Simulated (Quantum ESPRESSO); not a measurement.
# MgO (Periclase): modes at Γ and the response to a field, part 2 of 5

Aim: the zone-centre modes of MgO (Periclase).

Quantum ESPRESSO 7.5; DFT PBE, scalar-relativistic, plane waves, GBRV ultrasoft pseudopotentials.

So far. Step 2 (A probe with smearing): A gap of 4.7 eV opens on this mesh, so the crystal is taken as an insulator; the start stands at 4.2 GPa. Step 4 (Self-consistent run for the response): The cell stands at -0.10 GPa, close enough for phonons.

The database entry behind the starting cell differs from later determinations by our own check (about 0.1 % long), so it need not match the best structure at ambient conditions.

## 5. Linear response at Γ

At q = 0 one unit cell holds all displacements; symmetry groups them into irreducible representations that are solved one by one. The response to a field gives ε∞ and the Born charges, which polar modes need.

ph.in reads:

```
phonons
 &inputph
    prefix='x',
    outdir='./tmp',
    fildyn='g.dyn',
    tr2_ph=1.0d-18,
    epsil=.true.,
 /
0.000000000000 0.000000000000 0.000000000000
```

Started as:

```
$ OMP_NUM_THREADS=1 mpirun -n 4 ph.x -nk 4 -in ph.in > ph.out
```

Log:

```text
[banners, grids, parts of the stress and lines that vanish by symmetry left out]
[banner, memory and clock lines left out]
Program PHONON v.7.5

     ./tmp/x.save/

     IMPORTANT: XC functional enforced from input :
     Exchange-correlation= PBE
                           (   1   4   3   4   0   0   0)
     Any further DFT definition will be discarded
     Please, verify this is what you really want

     G-vector sticks info

     Check: negative core charge=   -0.000001
     Reading collected, re-writing distributed wavefunctions in ./tmp/

     Number and degeneracy of irreps per q-point
       N         xq(1)         xq(2)         xq(3)   N irreps
       1   0.000000000   0.000000000   0.000000000       2
        3   3

     Calculation of q =    0.0000000   0.0000000   0.0000000

     phonons

     bravais-lattice index     =            0
     lattice parameter (alat)  =       5.6858  a.u.
     unit-cell volume          =     129.9751 (a.u.)^3
     number of atoms/cell      =            2
     number of atomic types    =            2
     kinetic-energy cut-off    =      55.0000  Ry
     charge density cut-off    =     440.0000  Ry
     convergence threshold     =      1.0E-18
     beta                      =       0.7000
     number of iterations used =            4
     Exchange-correlation= PBE
                           (   1   4   3   4   0   0   0)

     celldm(1)=    5.68580  celldm(2)=    0.00000  celldm(3)=    0.00000
     celldm(4)=    0.00000  celldm(5)=    0.00000  celldm(6)=    0.00000

     crystal axes: (cart. coord. in units of alat)
               a(1) = ( -0.7071  0.0000  0.7071 )
               a(2) = (  0.0000  0.7071  0.7071 )
               a(3) = ( -0.7071  0.7071  0.0000 )

     reciprocal axes: (cart. coord. in units 2 pi/alat)
               b(1) = ( -0.7071 -0.7071  0.7071 )
               b(2) = (  0.7071  0.7071  0.7071 )
               b(3) = ( -0.7071  0.7071 -0.7071 )

     Atoms inside the unit cell:

     Cartesian axes

     site n.  atom      mass           positions (alat units)
        1  Mg     24.3050   tau(    1) = (    0.00000    0.00000    0.00000  )
        2  O      15.9990   tau(    2) = (   -0.70711    0.70711    0.70711  )

     Computing dynamical matrix for
                    q = (   0.0000000   0.0000000   0.0000000 )

     49 Sym.Ops. (with q -> -q+G )

     G cutoff =  360.3101  (  20179 G-vectors)     FFT grid: ( 40, 40, 40)
     G cutoff =  180.1551  (   7239 G-vectors)  smooth grid: ( 27, 27, 27)
     number of k points=    72
                       cart. coord. in units 2pi/alat
        k(    1) = (   0.0000000   0.0000000   0.0000000), wk =   0.0011574
        k(    2) = (  -0.0589256   0.0589256  -0.0589256), wk =   0.0092593
        k(    3) = (  -0.1178511   0.1178511  -0.1178511), wk =   0.0092593
        [... further k-points left out ...]

     PseudoPot. # 1 for Mg read from file:
     ./pseudo/Mg.upf
     Pseudo is Ultrasoft, Zval = 10.0
     Using radial grid of  821 points,  7 beta functions with:
                l(1) =   0
                l(2) =   0
                l(3) =   0
                l(4) =   1
                l(5) =   1
                l(6) =   2
                l(7) =   2
     Q(r) pseudized with  8 coefficients,  rinner =    1.200   1.200   1.200
                                                       1.200   1.200

     PseudoPot. # 2 for O  read from file:
     ./pseudo/O.upf
     Pseudo is Ultrasoft + core correction, Zval =  6.0
     Using radial grid of  737 points,  5 beta functions with:
                l(1) =   0
                l(2) =   0
                l(3) =   1
                l(4) =   1
                l(5) =   2
     Q(r) pseudized with  8 coefficients,  rinner =    0.900   0.900   0.900
                                                       0.900   0.900

     Mode symmetry, O_h (m-3m)  point group:

     Electric field:
     Dielectric constant
     Born effective charges as d Force / d E

     Atomic displacements:
     There are    2 irreducible representations

     Representation     1      3 modes -  To be done

     Representation     2      3 modes -  To be done

     Alpha used in Ewald sum =   2.8000

     Electric Fields Calculation

      iter #   1   av.it.:   6.2
      thresh= 1.000E-02 alpha_mix =  0.700 |ddv_scf|^2 =  2.013E-08

      iter #   2   av.it.:  11.5
      thresh= 1.419E-05 alpha_mix =  0.700 |ddv_scf|^2 =  1.328E-09

      iter #   3   av.it.:  10.8
      thresh= 3.644E-06 alpha_mix =  0.700 |ddv_scf|^2 =  6.682E-11

      iter #   4   av.it.:  10.5
      thresh= 8.175E-07 alpha_mix =  0.700 |ddv_scf|^2 =  2.708E-13

      iter #   5   av.it.:  11.8
      thresh= 5.204E-08 alpha_mix =  0.700 |ddv_scf|^2 =  6.335E-16

      iter #   6   av.it.:  11.3
      thresh= 2.517E-09 alpha_mix =  0.700 |ddv_scf|^2 =  1.274E-17

      iter #   7   av.it.:  11.7
      thresh= 3.569E-10 alpha_mix =  0.700 |ddv_scf|^2 =  4.172E-19

     End of electric fields calculation

          Dielectric constant in cartesian axis

          (       3.239002207      -0.000000000       0.000000000 )
          (      -0.000000000       3.239002207      -0.000000000 )
          (      -0.000000000      -0.000000000       3.239002207 )

          Effective charges (d Force / dE) in cartesian axis without acoustic sum rule applied (asr)

           atom    1  Mg    Mean Z*:        2.00186
      Ex  (        2.00186       -0.00000        0.00000 )
      Ey  (       -0.00000        2.00186       -0.00000 )
      Ez  (        0.00000       -0.00000        2.00186 )
           atom    2  O     Mean Z*:       -1.99987
      Ex  (       -1.99987       -0.00000       -0.00000 )
      Ey  (       -0.00000       -1.99987        0.00000 )
      Ez  (        0.00000        0.00000       -1.99987 )

          Effective charges Sum: Mean:        0.00198
              0.00198       -0.00000        0.00000
             -0.00000        0.00198       -0.00000
             -0.00000       -0.00000        0.00198

          Effective charges (d Force / dE) in cartesian axis with asr applied:
           atom    1  Mg    Mean Z*:        2.00086
      E*x (        2.00086        0.00000        0.00000 )
      E*y (        0.00000        2.00086       -0.00000 )
      E*z (        0.00000       -0.00000        2.00086 )
           atom    2  O     Mean Z*:       -2.00086
      E*x (       -2.00086       -0.00000       -0.00000 )
      E*y (       -0.00000       -2.00086        0.00000 )
      E*z (       -0.00000        0.00000       -2.00086 )

     Representation #   1 modes #   1   2   3

     Self-consistent Calculation

      iter #   1   av.it.:   6.8
      thresh= 1.000E-02 alpha_mix =  0.700 |ddv_scf|^2 =  7.981E-07

      iter #   2   av.it.:  11.7
      thresh= 8.934E-05 alpha_mix =  0.700 |ddv_scf|^2 =  2.103E-09

      iter #   3   av.it.:  11.8
      thresh= 4.586E-06 alpha_mix =  0.700 |ddv_scf|^2 =  2.864E-11

      iter #   4   av.it.:  11.5
      thresh= 5.351E-07 alpha_mix =  0.700 |ddv_scf|^2 =  1.877E-13

      iter #   5   av.it.:  11.9
      thresh= 4.333E-08 alpha_mix =  0.700 |ddv_scf|^2 =  3.564E-15

      iter #   6   av.it.:  12.0
      thresh= 5.970E-09 alpha_mix =  0.700 |ddv_scf|^2 =  3.319E-17

      iter #   7   av.it.:  11.4
      thresh= 5.761E-10 alpha_mix =  0.700 |ddv_scf|^2 =  1.729E-18

      iter #   8   av.it.:  12.3
      thresh= 1.315E-10 alpha_mix =  0.700 |ddv_scf|^2 =  2.463E-21

     End of self-consistent calculation

     Convergence has been achieved

     Representation #   2 modes #   4   5   6

     Self-consistent Calculation

      iter #   1   av.it.:   7.7
      thresh= 1.000E-02 alpha_mix =  0.700 |ddv_scf|^2 =  3.292E-06

      iter #   2   av.it.:  12.1
      thresh= 1.814E-04 alpha_mix =  0.700 |ddv_scf|^2 =  3.419E-08

      iter #   3   av.it.:  12.6
      thresh= 1.849E-05 alpha_mix =  0.700 |ddv_scf|^2 =  6.882E-10

      iter #   4   av.it.:  11.8
      thresh= 2.623E-06 alpha_mix =  0.700 |ddv_scf|^2 =  4.242E-11

      iter #   5   av.it.:  11.5
      thresh= 6.513E-07 alpha_mix =  0.700 |ddv_scf|^2 =  1.716E-13

      iter #   6   av.it.:  12.7
      thresh= 4.142E-08 alpha_mix =  0.700 |ddv_scf|^2 =  3.246E-16

      iter #   7   av.it.:  11.2
      thresh= 1.802E-09 alpha_mix =  0.700 |ddv_scf|^2 =  3.150E-17

      iter #   8   av.it.:  12.0
      thresh= 5.613E-10 alpha_mix =  0.700 |ddv_scf|^2 =  5.389E-20

     End of self-consistent calculation

     Convergence has been achieved

     Number of q in the star =    1
     List of q in the star:
          1   0.000000000   0.000000000   0.000000000

          Dielectric constant in cartesian axis

          (       3.239002207      -0.000000000       0.000000000 )
          (      -0.000000000       3.239002207      -0.000000000 )
          (      -0.000000000      -0.000000000       3.239002207 )

          Effective charges (d Force / dE) in cartesian axis without acoustic sum rule applied (asr)

           atom    1  Mg    Mean Z*:        2.00186
      Ex  (        2.00186       -0.00000        0.00000 )
      Ey  (       -0.00000        2.00186       -0.00000 )
      Ez  (        0.00000       -0.00000        2.00186 )
           atom    2  O     Mean Z*:       -1.99987
      Ex  (       -1.99987       -0.00000       -0.00000 )
      Ey  (       -0.00000       -1.99987        0.00000 )
      Ez  (        0.00000        0.00000       -1.99987 )

          Effective charges Sum: Mean:        0.00198
              0.00198       -0.00000        0.00000
             -0.00000        0.00198       -0.00000
             -0.00000       -0.00000        0.00198

          Effective charges (d Force / dE) in cartesian axis with asr applied:
           atom    1  Mg    Mean Z*:        2.00086
      E*x (        2.00086        0.00000        0.00000 )
      E*y (        0.00000        2.00086       -0.00000 )
      E*z (        0.00000       -0.00000        2.00086 )
           atom    2  O     Mean Z*:       -2.00086
      E*x (       -2.00086       -0.00000       -0.00000 )
      E*y (       -0.00000       -2.00086        0.00000 )
      E*z (       -0.00000        0.00000       -2.00086 )

     Diagonalizing the dynamical matrix

     q = (    0.000000000   0.000000000   0.000000000 )

 **************************************************************************
     freq (    1) =      -0.232218 [THz] =      -7.745956 [cm-1]
     freq (    2) =      -0.232218 [THz] =      -7.745956 [cm-1]
     freq (    3) =      -0.232218 [THz] =      -7.745956 [cm-1]
     freq (    4) =      10.967239 [THz] =     365.827707 [cm-1]
     freq (    5) =      10.967239 [THz] =     365.827707 [cm-1]
     freq (    6) =      10.967239 [THz] =     365.827707 [cm-1]
 **************************************************************************

     Mode symmetry, O_h (m-3m)  point group:

     freq (   1-   3) =         -7.7  [cm-1]   --> T_1u G_15  G_4- I
     freq (   4-   6) =        365.8  [cm-1]   --> T_1u G_15  G_4- I
```

Elapsed: 45 s, on 4 MPI ranks of Intel Xeon Gold 6455B (Sapphire Rapids), shared host.

Read from the output:

* miss of the charge sum rule: 0.001990 e
* largest acoustic frequency at the zone centre before the sum rule: -7.75 cm⁻¹
* highest optical zone-centre mode (no LO-TO term): 365.8 cm⁻¹
* lowest optical zone-centre mode: 365.8 cm⁻¹
* mean high-frequency dielectric constant: 3.239
* largest Born charge in size (third of the trace): 2.002 e

Born charge (rows field, columns displacement), before the sum rule (e), principal values of the symmetric part by kind of site:

| atom | atoms with these values | low | middle | high | mean |
| --- | --- | --- | --- | --- | --- |
| Mg1 | 1 | 2.00 | 2.00 | 2.00 | 2.00 |
| O2 | 1 | -2.00 | -2.00 | -2.00 | -2.00 |

In full for O2:

```
-2.00  0.00  0.00
 0.00 -2.00  0.00
 0.00  0.00 -2.00
```

High-frequency dielectric tensor:

```
3.24 0.00 0.00
0.00 3.24 0.00
0.00 0.00 3.24
```

The acoustic modes at Γ come out as far as 7.8 cm⁻¹ from zero, where they should vanish, a small numerical error; the Born charges miss their sum rule by 0.0020 e, which is good.

## 6. Modes with the sum rule

A rigid shift of the crystal must cost nothing, but grids and finite bases break this; the acoustic sum rule is imposed before the matrix is diagonalised again. With Born charges the intensities follow, and the static dielectric tensor.

dynmat.in reads:

```
 &input
    fildyn='g.dyn',
    asr='simple',
    fileig='dynmat.eig',
    lperm=.true.,
 /
```

Started as:

```
$ dynmat.x -in dynmat.in > dynmat.out
```

Log:

```text
[banner, memory and clock lines left out]
Program DYNMAT v.7.5

     Reading Dynamical Matrix from file g.dyn
     ...Force constants read
     ...epsilon and Z* read
     A direction for q was not specified:TO-LO splitting will be absent

     Polarizability (A^3 units)
     multiply by 0.572628 for Clausius-Mossotti correction
         3.431693   -0.000000   -0.000000
        -0.000000    3.431693   -0.000000
         0.000000   -0.000000    3.431693

     IR activities are in (D/A)^2/amu units

# mode   [cm-1]    [THz]      IR
    1     -0.00   -0.0000    0.0000
    2     -0.00   -0.0000    0.0000
    3      0.00    0.0000    0.0000
    4    365.90   10.9695    9.5733
    5    365.90   10.9695    9.5733
    6    365.90   10.9695    9.5733

Electronic dielectric permittivity tensor (relative, adimensional)
         3.239002   -0.000000   -0.000000
        -0.000000    3.239002   -0.000000
         0.000000   -0.000000    3.239002

 ... with zone-center polar mode contributions
        11.157089    0.000000    0.000000
         0.000000   11.157089    0.000000
         0.000000    0.000000   11.157089
```

Elapsed: 0.72 s, on 1 thread.

Numbers from this step:

* highest optical zone-centre mode (no LO-TO term): 365.9 cm⁻¹
* lowest optical zone-centre mode: 365.9 cm⁻¹
* mean static dielectric constant: 11.16

Unit eigenvectors of the mass-weighted matrix after the sum rule; no LO-TO term. Modes at Γ, with each element's share of the kinetic energy:

| mode | frequency (cm⁻¹) | symmetry | Mg % | O % |
| --- | --- | --- | --- | --- |
| 1 | 0.0 | acoustic | 60 | 40 |
| 2 | 0.0 | acoustic | 60 | 40 |
| 3 | 0.0 | acoustic | 60 | 40 |
| 4 | 365.9 | T1u | 40 | 60 |
| 5 | 365.9 | T1u | 40 | 60 |
| 6 | 365.9 | T1u | 40 | 60 |

Displacements in mode 5 (365.9 cm⁻¹), the largest set to 1:
```
Mg1  0.00  0.00 -0.66
O2   0.00  0.00  1.00
```

Degenerate modes summed, no LO-TO term. Lines of the infrared spectrum (strongest = 100):

| position (cm⁻¹) | lines merged | label | IR intensity, relative |
| --- | --- | --- | --- |
| 366 | 3 | T1u | 100 |

Static dielectric tensor (ions relaxed, fixed cell):

```
11.16  0.00  0.00
 0.00 11.16  0.00
 0.00  0.00 11.16
```

The rule moves no optical mode by more than 0.1 cm⁻¹.

(Continued in part 3 of 5.)

[Host names and launcher messages were left out of these logs when they were recorded.]

[Logs are printed without paths, hosts, clocks, repeated set-up lines and the standing remarks that a program may print on its own settings, such as how far it seeks lower states.]

[Hosts, paths, dates, database ids (printed as entryN), source tags and the programs' standing remarks are cut or masked in the printed files.]
